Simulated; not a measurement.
## CsAgCl₂, a known structure type with other elements, at an estimated volume

```yaml
crystal:
  lattice:
    - [0.00000, 4.40851, 0.00000]
    - [9.58434, -2.20425, 0.00000]
    - [0.00000, 0.00000, -5.73009]
  atoms:
    - { symbol: Cs, position: [0.58300, 0.16600, 0.75000] }
    - { symbol: Cs, position: [0.41700, 0.83400, 0.25000] }
    - { symbol: Ag, position: [0.20000, 0.40000, 0.25000] }
    - { symbol: Ag, position: [0.80000, 0.60000, 0.75000] }
    - { symbol: Cl, position: [0.92900, 0.85800, 0.75000] }
    - { symbol: Cl, position: [0.07100, 0.14200, 0.25000] }
    - { symbol: Cl, position: [0.22000, 0.44000, 0.75000] }
    - { symbol: Cl, position: [0.78000, 0.56000, 0.25000] }
```

Method: r2SCAN, no spin polarisation; PAW, plane waves to 500 eV, 6×6×5 Γ-centred mesh, fermi-dirac occupations (width 0.1 eV), atoms fixed.

Task: What is the formation energy?

Result: -1.46 eV an atom against the elements' usual phases (free molecules for gases, crystals otherwise, with no correction for O₂ or N₂), so it is bound against them; other compounds may still compete. Relaxing would lower it.

Task: What does the stress say?

Result: The pressure is -0.1 GPa (compression positive), so with the atoms held at these fractions the cell is close to zero pressure. The principal stresses -0.5, -0.4, 0.8 GPa differ, so its shape would change too.

Task: Which atom feels the largest force, and which way?

Result: The largest is on Ag4 (and as large on other atoms): 0.31 eV/Å, components (-0.31, 0.00, 0.00). It makes 180° with the line to a nearest neighbour, Cl5 at 2.47 Å, pointing away from it.

Task: Is there a gap, and of what kind?

Result: The gap is 2.86 eV, indirect (the least direct gap found is 3.29 eV).

Origin: a known structure type with other elements, at an estimated volume, so it need not be a known compound.

Timing: the run behind this (8 atoms in its input) took 2.9 min on one thread (processor not recorded). The program was a development build.
